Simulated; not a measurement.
All numbers below come from DFT PBE, scalar-relativistic, plane waves, PAW. Cutoff 420 eV, Γ-centred meshes of about 0.25 Å⁻¹ or finer for metals and 0.3 Å⁻¹ for insulators (2π included), Gaussian smearing. Collinear spin where magnetic atoms keep a moment.

All energies are static (0 K, no zero-point motion).

Two forms of Yb4ScTl were relaxed alike.

A. (ferromagnetic moments up to 0.4 μB)

```cif
data_structure
_symmetry_space_group_name_H-M 'P-3m1'
_symmetry_Int_Tables_number 164
_cell_length_a 3.6176
_cell_length_b 3.6176
_cell_length_c 16.7123
_cell_angle_alpha 90.000
_cell_angle_beta 90.000
_cell_angle_gamma 120.000
_cell_volume 189.41
loop_
_atom_site_label
_atom_site_type_symbol
_atom_site_symmetry_multiplicity
_atom_site_Wyckoff_symbol
_atom_site_fract_x
_atom_site_fract_y
_atom_site_fract_z
_atom_site_occupancy
Yb1 Yb 2 d 0.33333 0.66667 0.83731 1
Yb2 Yb 2 d 0.33333 0.66667 0.34737 1
Sc1 Sc 1 a 0.00000 0.00000 0.00000 1
Tl1 Tl 1 b 0.00000 0.00000 0.50000 1
```

B. (no moments)

```cif
data_structure
_symmetry_space_group_name_H-M 'Pmmm'
_symmetry_Int_Tables_number 47
_cell_length_a 3.3134
_cell_length_b 5.4772
_cell_length_c 9.7684
_cell_angle_alpha 90.000
_cell_angle_beta 90.000
_cell_angle_gamma 90.000
_cell_volume 177.28
loop_
_atom_site_label
_atom_site_type_symbol
_atom_site_symmetry_multiplicity
_atom_site_Wyckoff_symbol
_atom_site_fract_x
_atom_site_fract_y
_atom_site_fract_z
_atom_site_occupancy
Yb1 Yb 2 s 0.50000 0.00000 0.66748 1
Yb2 Yb 2 t 0.50000 0.50000 0.16252 1
Sc1 Sc 1 g 0.00000 0.50000 0.50000 1
Tl1 Tl 1 a 0.00000 0.00000 0.00000 1
```

**Question.** Which would you expect to be lower, and how large is the difference?

**Answer.** A is lower, by 66 meV/atom. A has space group P-3m1 (No. 164), 31.6 Å³/atom and no gap on its mesh; B has space group Pmmm (No. 47), 29.5 Å³/atom and no gap. Counting all near atoms (those within 1.25 times the shortest distance at each site), A has Yb 12, Sc 12, Tl 12 and B has Yb 11, Sc 14, Tl 14. Their magnetic states differ too, which can make part of the margin. The lower one is the more open, so pressure narrows the difference. In A, Yb on its first site has 3 Sc at 3.43 Å and 9 Yb at 3.62–3.73 Å; Sc is surrounded by 6 Yb at 3.43 Å and 6 Sc at 3.62 Å; Tl is surrounded by 6 Yb at 3.30 Å and 6 Tl at 3.62 Å; 1 more site not described. In B, Yb on its first site is surrounded by 5 Yb at 3.20–3.31 Å, 4 Sc at 3.59 Å and 2 Tl at 3.65 Å; Sc is surrounded by 2 Sc at 3.31 Å and 12 Yb at 3.59–3.69 Å; Tl is surrounded by 2 Tl at 3.31 Å and 12 Yb at 3.57–3.65 Å; 1 more site not described. Both come from trial cells of a structure search.

These runs have no spin–orbit coupling, which can matter for Tl. The 4f shell of Yb is treated without a Hubbard U. Trial moments fell under 0.15 μB along the way in Pmmm; another start might hold them. Cells relaxed within their symmetry can be saddle points.

Wall times with 6 atoms in the input, where recorded: PBE single point, 2.4 min; PBE cell relaxation (2 runs), 4.6 to 9.3 min each. They ran on one thread of Arm Neoverse V1. Launch command: `dft run input.yaml --threads 1 --pin off --max-ram 2560MiB --backend cpu --events-out ev --progress --plain --runs-dir out`. This isn't a like-for-like benchmark. The hosts were shared, and the program was a development build.
